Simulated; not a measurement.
All numbers below come from an electronic-structure code, DFT PBE, scalar-relativistic, plane waves, PAW. All cells share a 420 eV cutoff and Γ-centred k meshes spaced about 0.3 Å⁻¹ or finer (0.25 for metals, 2π included). No spin polarisation.

All energies are static (0 K, no zero-point motion).

Two forms of BeZn₂Te₃ were relaxed alike.

A.

```
Be Zn Te
1.0
     6.34704   -3.66707    0.00000
     6.34704    3.66707    0.00000
     0.00000    0.00000    6.96328
Be Zn Te
2 4 6
Direct
  0.15967 0.84033 0.99844
  0.84033 0.15967 0.49844
  0.50595 0.16755 0.00124
  0.83245 0.49405 0.00124
  0.16755 0.50595 0.50124
  0.49405 0.83245 0.50124
  0.85301 0.14699 0.85542
  0.16567 0.52063 0.88433
  0.47937 0.83433 0.88433
  0.14699 0.85301 0.35542
  0.52063 0.16567 0.38433
  0.83433 0.47937 0.38433
```

B.

```
Be Zn Te
1.0
    -2.11824    6.35765    3.01371
     2.11824   -6.35765    3.01371
     2.11824    6.35765   -3.01371
Be Zn Te
1 2 3
Direct
  0.00140 0.00140 0.00000
  0.33679 0.00040 0.33639
  0.66402 0.00040 0.66361
  0.07682 0.23483 0.84199
  0.39284 0.23483 0.15801
  0.77813 0.27813 0.50000
```

Question: Which would you expect to be lower, and how large is the difference?

Answer: They are level within the accuracy (under 1 meV/atom apart). A has Be and Zn ordered on wurtzite sites, space group Cmc2_1 (No. 36), 27.0 Å³/atom and a gap of 1.75 eV on its mesh; B has Be and Zn ordered on zinc blende sites, space group Imm2 (No. 44), 27.1 Å³/atom and a gap of 1.72 eV. Counting Te atoms around Be and Zn (those within 1.25 times the shortest such distance or 1.15 times the sum of covalent radii, 1.27 where that leaves under three), A and B both have Be 4, Zn 4. Both come from trial cells of a structure search.

Spin–orbit coupling, which can matter for Te, is left out. Kohn–Sham gaps at this level usually fall short of measured ones. The missing spin–orbit coupling can work the other way here. With atoms moved at random, A and B came back.

Run times: of two of the runs behind this (PBE cell relaxation; inputs of 6 to 12 atoms), the shorter needed 5.6 min of wall time and the longer 6.7 min, on one thread of Intel Xeon at 2.5 GHz (Skylake/Cascade Lake). Launch command: `dft run input.yaml --threads 1 --pin off --max-ram 2560MiB --backend cpu --events-out ev --progress --plain --runs-dir out`. The hosts were shared, and the program was a development build.
